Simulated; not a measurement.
**Zn4O: from a guess to a relaxed structure**

Level of theory: DFT PBE, scalar-relativistic, plane waves, PAW. Cutoff 420 eV, Gaussian smearing, Γ-centred meshes. Cell and atoms relax first on a coarse mesh, the cell is then made exact in the group found at 0.06 to 0.08 Å, and last on a converged mesh; the steps can't lower the symmetry of their start. No spin polarisation.

The cell of Zn4O is invented: species swapped into a database cell of OsO4 (C2, No. 5), with O on the Os sites and Zn on the O sites. Its size is a rough estimate.

Space group C2 (No. 5). a = 8.936 Å, b = 4.664 Å, c = 4.901 Å, α = 90.00°, β = 117.90°, γ = 90.00°
```tsv
atom	site	symmetry	x	y	z
Zn	4c	1	0.1300	0.2100	0.9300
Zn	4c	1	0.1100	0.7900	0.3100
O	2a	2	0.0000	0.0000	0.0000
```

The zero of energy is the elements' standard structures at the same level (O₂ as a molecule); no fitted shifts are applied.

Question: Which structure results?

Answer: The symmetry goes from C2 (No. 5) to I-42m (No. 121). The volume per atom shrinks by 20.6 %, from 18.1 to 14.3 Å³. The shortest distance goes from 1.67 Å (Zn–O) to 2.01 Å (Zn–O). The end is written in a standard setting, so origin, axes and order of atoms can differ from the start's. Conventional cell: a = 4.060 Å, c = 8.696 Å. Zn has 1 O at 2.01 Å, 5 Zn at 2.62–2.72 Å and 2 Zn at 2.88 Å; O has 4 Zn at 2.01 Å.

```cif
data_structure
_symmetry_space_group_name_H-M 'I-42m'
_symmetry_Int_Tables_number 121
_cell_length_a 4.0604
_cell_length_b 4.0604
_cell_length_c 8.6960
_cell_angle_alpha 90.000
_cell_angle_beta 90.000
_cell_angle_gamma 90.000
_cell_volume 143.37
loop_
_atom_site_label
_atom_site_type_symbol
_atom_site_symmetry_multiplicity
_atom_site_Wyckoff_symbol
_atom_site_fract_x
_atom_site_fract_y
_atom_site_fract_z
_atom_site_occupancy
Zn1 Zn 8 i 0.22807 0.22807 0.35396 1
O1 O 2 a 0.00000 0.00000 0.00000 1
```

Question: Give its energy and gap.

Answer: The formation energy is −0.38 eV/atom. The gap on the 10×10×10 mesh of the 5-atom cell is 0 eV (a metal).

The last run used Gaussian smearing of 0.10 eV. Symmetry constrained the relaxation, so the result can be a saddle point. Another cell of the same search, in P3m1, lies 45 meV/atom lower, so this cell isn't the stable form at this level.

Wall time of the runs with 5 atoms in the input, where recorded: PBE single point (2 runs), 17 to 20 s each; PBE cell relaxation (3 runs), 33 to 72 s each. They ran on one thread of Intel Xeon 6975P-C (Granite Rapids). Launch command: `dft run input.yaml --threads 1 --pin off --max-ram 2560MiB --backend cpu --events-out ev --progress --plain --runs-dir out`. Each time covers all that its run computed. The hosts were shared, and the program was a development build.
